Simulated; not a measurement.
**Energy ranking of MgBeTe3 structures**

Computed with DFT PBE, scalar-relativistic, plane waves, PAW. All cells share a 420 eV cutoff and Γ-centred k meshes spaced at most about 0.3 Å⁻¹ (about 0.25 or finer for metals, 2π included). No spin polarisation.

The zero of energy is the elements' standard structures at the same level; no fitted shifts are applied.

Temperature and zero-point effects are left out. The comparison covers the computed candidates alone. These runs have no spin–orbit coupling, which can matter for Te. Kohn–Sham gaps at this level usually fall short of measured ones. The missing spin–orbit coupling can work the other way here. The reference form of Te is held partly by dispersion forces, which this level lacks.

Invented guesses were relaxed alike, and ends that match in structure were merged. ΔE counts from the first row. Coordination counts Te atoms around Be and Mg (those within 1.25 times the shortest such distance or 1.15 times the sum of covalent radii; a plus sign parts nearer from farther groups; the shortest distance is added where it is long for a bond). The ends were matched against large subsets of the Crystallography Open Database and the Materials Project, so a missing match doesn't prove that a structure is unreported.

```json
{"#": "1", "reached from": "TlAgBr3 type (Cm)", "type and space group": "Cm (No. 8)", "atoms": "5", "Å³/atom": "34.4", "coordination": "Mg 4+2, Be 3", "ΔE (meV/atom)": "0", "gap on mesh (eV)": "0.35", "in databases": "no match"}
{"#": "2", "reached from": "random cell", "type and space group": "P4/mmm (No. 123)", "atoms": "5", "Å³/atom": "23.9", "coordination": "Mg 8, Be 6", "ΔE (meV/atom)": "99", "gap on mesh (eV)": "0.00", "in databases": "no match"}
{"#": "3", "reached from": "K3IO type (Pm-3m)", "type and space group": "cubic perovskite, Pm-3m (No. 221)", "atoms": "5", "Å³/atom": "25.9", "coordination": "Mg 12 from 3.6 Å, Be 6", "ΔE (meV/atom)": "407", "gap on mesh (eV)": "0.00", "in databases": "no match"}
{"#": "4", "reached from": "random cell", "type and space group": "P6/mmm (No. 191)", "atoms": "5", "Å³/atom": "32.6", "coordination": "Mg 12 from 4.0 Å, Be 6 from 3.1 Å", "ΔE (meV/atom)": "734", "gap on mesh (eV)": "0.00", "in databases": "no match"}
```

The lowest: Space group Cm (No. 8), monoclinic, a = 7.948 Å, b = 9.115 Å, c = 4.952 Å, β = 106.2°. Mg is surrounded by 4 Te at 2.83–2.86 Å and 2 Te at 3.38 Å; Be has 3 Te at 2.31–2.35 Å; around Te on a site of symmetry 1 lie 1 Be at 2.31 Å and 1 Mg at 2.86 Å; Te on a site of symmetry m is surrounded by 1 Be at 2.35 Å and 2 Mg at 2.83–2.86 Å. Its energy over the elements is −0.192 eV/atom. Whether it is stable depends on the other phases of the system, which aren't compared here. An observed structure of this formula, if there is one, may be missing.

```cif
data_structure
_symmetry_space_group_name_H-M 'P 1'
_symmetry_Int_Tables_number 1
_cell_length_a 6.0467
_cell_length_b 6.0467
_cell_length_c 4.9516
_cell_angle_alpha 100.588
_cell_angle_beta 100.588
_cell_angle_gamma 97.827
_cell_volume 172.20
loop_
_atom_site_label
_atom_site_type_symbol
_atom_site_fract_x
_atom_site_fract_y
_atom_site_fract_z
_atom_site_occupancy
Mg1 Mg 0.48599 0.48599 0.46182 1
Be1 Be 0.97854 0.97854 0.18250 1
Te1 Te 0.36239 0.99976 0.37196 1
Te2 Te 0.67026 0.67026 0.04763 1
Te3 Te 0.99976 0.36239 0.37196 1
```

The second: Space group P4/mmm (No. 123), tetragonal, a = 3.764 Å, c = 8.436 Å. Around Mg lie 8 Te at 3.11 Å; Be has 6 Te at 2.60–2.66 Å; Te on a site of symmetry 4mm has 1 Be at 2.60 Å and 4 Mg at 3.11 Å; Te on a site of symmetry 4/mmm has 4 Be at 2.66 Å. Counting Te atoms around Be and Mg, the first has Mg 4+2, Be 3 and the second has Mg 8, Be 6. Cells relaxed within their symmetry can be saddle points. Some candidate types were left out of the draw beforehand, so a known form may be missing.
